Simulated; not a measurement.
**How the vibrations of GaO change with volume**

The calculation used DFT PBE, scalar-relativistic, plane waves, PAW. Cutoff 420 eV, 12×12×2 k-points (Γ-centred), fixed occupations. No spin polarisation. Phonons by linear response, acoustic sum rule imposed.

The cell, relaxed at this level:
```cif
data_structure
_symmetry_space_group_name_H-M 'P-6m2'
_symmetry_Int_Tables_number 187
_cell_length_a 3.1008
_cell_length_b 3.1008
_cell_length_c 14.6629
_cell_angle_alpha 90.000
_cell_angle_beta 90.000
_cell_angle_gamma 120.000
_cell_volume 122.10
loop_
_atom_site_label
_atom_site_type_symbol
_atom_site_symmetry_multiplicity
_atom_site_Wyckoff_symbol
_atom_site_fract_x
_atom_site_fract_y
_atom_site_fract_z
_atom_site_occupancy
Ga1 Ga 2 h 0.33333 0.66667 0.41459 1
Ga2 Ga 2 g 0.00000 0.00000 0.08542 1
O1 O 2 i 0.66667 0.33333 0.13530 1
O2 O 2 g 0.00000 0.00000 0.36468 1
```

The cell was built by swapping an element in a database structure (itself possibly hypothetical) and relaxing; it need not be the stable form of this composition. The crystal is built of layers and no dispersion correction was added, so the binding between them is poorly described, and with it their spacing and whatever depends on it. The run warned that the force constants aren't converged on this k mesh, so the frequencies and all that is formed from them are rough.

Cells at 0.98 and 1.02 times the equilibrium volume were relaxed in shape and atoms as far as symmetry leaves them free; γ = −d ln ν / d ln V, modes matched by rank.

Q: Give the optical frequencies at Γ without the LO field (cm⁻¹) at the three volumes and the mode Grüneisen parameters.

A:
```tsv
0.98 V	V	1.02 V	γ	degeneracy
13	11	9	9.07	2
17	14	11	11.09	1
75	75	75	-0.01	2
76	75	75	0.14	2
197	196	196	0.05	1
198	197	197	0.12	1
413	417	420	-0.43	1
452	451	451	0.05	2
452	452	451	0.05	2
453	452	451	0.07	2
453	452	452	0.07	2
477	477	476	0.05	1
489	489	489	0.00	1
491	490	490	0.05	1
```

Q: What pressures hold the two strained cells, and what bulk modulus follows?

A: 0.11 GPa at 0.98 V and -0.07 GPa at 1.02 V, so B = −dP/d ln V ≈ 5 GPa.

Q: How does the gap respond?

A: It is 1.29, 1.32 and 1.35 eV at 0.98, 1 and 1.02 V: dE_g/d ln V = 1.5 eV.

Q: And the dielectric constants (a third of the trace)?

A: ε∞: 4.56, 4.45, 4.35; ε0: 7.4, 7.2, 7.0, in order of rising volume.

Cost: 6 runs of about 28 core-minutes in all, on Intel Xeon 6975P-C (Granite Rapids) (shared hosts).